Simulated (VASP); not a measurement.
Input of a VASP 6.6.1 run:

Contents of INCAR:

```
SYSTEM = ZnS
PREC     = Accurate       ! precision mode
ENCUT    = 520            ! plane-wave cutoff, eV
EDIFF    = 1E-7           ! SCF threshold, eV
ISMEAR   = 0              ! smearing method
SIGMA    = 0.1            ! smearing width, eV
LREAL    = .False.        ! projectors in reciprocal space
LASPH    = .True.         ! aspherical terms in the spheres
NELM     = 100            ! most SCF steps
ALGO     = Normal         ! electronic algorithm
ISIF     = 2              ! what is computed and relaxed
LWAVE    = .False.        ! write WAVECAR
LCHARG   = .False.        ! write CHGCAR
LDIPOL   = .True.       
IDIPOL   = 3            
DIPOL    = 0.5 0.5 0.500
GGA      = PE             ! functional
IVDW     = 12             ! dispersion correction
NBANDS   = 16             ! bands
```

Contents of KPOINTS:

```
regular mesh
0
Gamma
  6 6 1
  0 0 0
```

Contents of POSCAR:

```
ZnS
1.0
    3.8523177439      0.0000000000      0.0000000000
   -1.9261588720      3.3362050297      0.0000000000
    0.0000000000      0.0000000000     28.0000000000
Zn S
1 1
Direct
    0.3333333333      0.6666666667      0.5081071429
    0.6666666667      0.3333333333      0.4918928571
```

Potentials or basis: VASP PAW PBE potentials, release 64 (Zn, S).

Command:

```bash
$ cat potpaw_PBE.64/Zn/POTCAR potpaw_PBE.64/S/POTCAR > POTCAR
$ mpirun -np 1 vasp_std > vasp.out
```

Problem. Estimate the largest force.

Solution. 0.468 eV/Å.

Problem. Estimate the band gap on the k mesh.

Solution. 2.52 eV, direct.

Forces in eV/Å, atoms in the order of the input:
```
Zn   0.000  0.000 -0.468
S    0.000  0.000  0.468
```

As with any semilocal functional, this PBE gap is likely too small.

Cost: the PBE+D3(BJ) single point behind this (2 atoms in its input) took 88 s (wall time) on one MPI rank of Intel Xeon 6975P-C (Granite Rapids). The host was shared with other jobs, which can slow a run.
